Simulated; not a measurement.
Method: DFT PBE, scalar-relativistic, plane waves, PAW, and for the lanthanide a 4f-in-core norm-conserving potential. All cells share a 660 eV cutoff and Γ-centred k meshes spaced at most about 0.3 Å⁻¹ (about 0.25 or finer for metals, 2π included). No spin polarisation.

Each guess is relaxed in cell and atoms at zero pressure, on a coarse mesh first where it starts far from rest and then on a converged one. The steps can't lower the symmetry of the start, but it can rise. Energies are static (0 K, no zero-point motion).

Two unrelaxed guesses for PrBi₃H:

Guess 1.

```yaml
crystal:
  lattice:
    - [4.96544, 0.00000, 0.00000]
    - [0.00000, 4.96544, 0.00000]
    - [0.00000, 0.00000, 4.96544]
  atoms:
    - { symbol: Pr, position: [0.00000, 0.00000, 0.00000] }
    - { symbol: Bi, position: [0.50000, 0.50000, 0.00000] }
    - { symbol: Bi, position: [0.50000, 0.00000, 0.50000] }
    - { symbol: Bi, position: [0.00000, 0.50000, 0.50000] }
    - { symbol: H, position: [0.50000, 0.50000, 0.50000] }
```

Guess 2.

```yaml
crystal:
  lattice:
    - [5.17510, 0.00000, 0.00000]
    - [0.00000, 5.17510, 0.00000]
    - [0.00000, 0.00000, 5.17510]
  atoms:
    - { symbol: Pr, position: [0.50000, 0.50000, 0.50000] }
    - { symbol: Bi, position: [0.00000, 0.50000, 0.50000] }
    - { symbol: Bi, position: [0.50000, 0.00000, 0.50000] }
    - { symbol: Bi, position: [0.50000, 0.50000, 0.00000] }
    - { symbol: H, position: [0.00000, 0.00000, 0.00000] }
```

Question: Do they relax into the same structure? If not, which is lower?

Answer: No. Guess 1 ends lower, by 1.02 eV/atom. Guess 1: Pm-3m at 24.5 Å³/atom → Pm-3m (antiperovskite type) at 25.6 Å³/atom; Guess 2: Pm-3m at 27.7 Å³/atom → Pm-3m (antiperovskite type) at 45.6 Å³/atom. The shortest distance is 2.52 Å (Bi–H) in the end of guess 1 and 3.05 Å (Pr–Bi) in the end of guess 2. End of guess 1. Conventional cell: a = 5.042 Å. Pr is surrounded by 12 Bi at 3.57 Å; around Bi lie 2 H at 2.52 Å, 4 Pr at 3.57 Å and 8 Bi at 3.57 Å; around H lie 6 Bi at 2.52 Å. End of guess 2. Conventional cell: a = 6.108 Å. Around Pr lie 6 Bi at 3.05 Å; Bi is surrounded by 2 Pr at 3.05 Å, 4 H at 4.32 Å and 8 Bi at 4.32 Å; around H lie 12 Bi at 4.32 Å (long against covalent radii, as for large ions).

Ends held by symmetry can be saddle points. Spin–orbit coupling, which can matter for Bi, is left out. H stands nearly free of neighbours here, and without spin polarisation the energy of such atoms comes out too high. With hydrogen, zero-point motion can shift such differences by 10 meV/atom or more.

The lanthanide is trivalent by construction, without f bands, f moments or other valences.
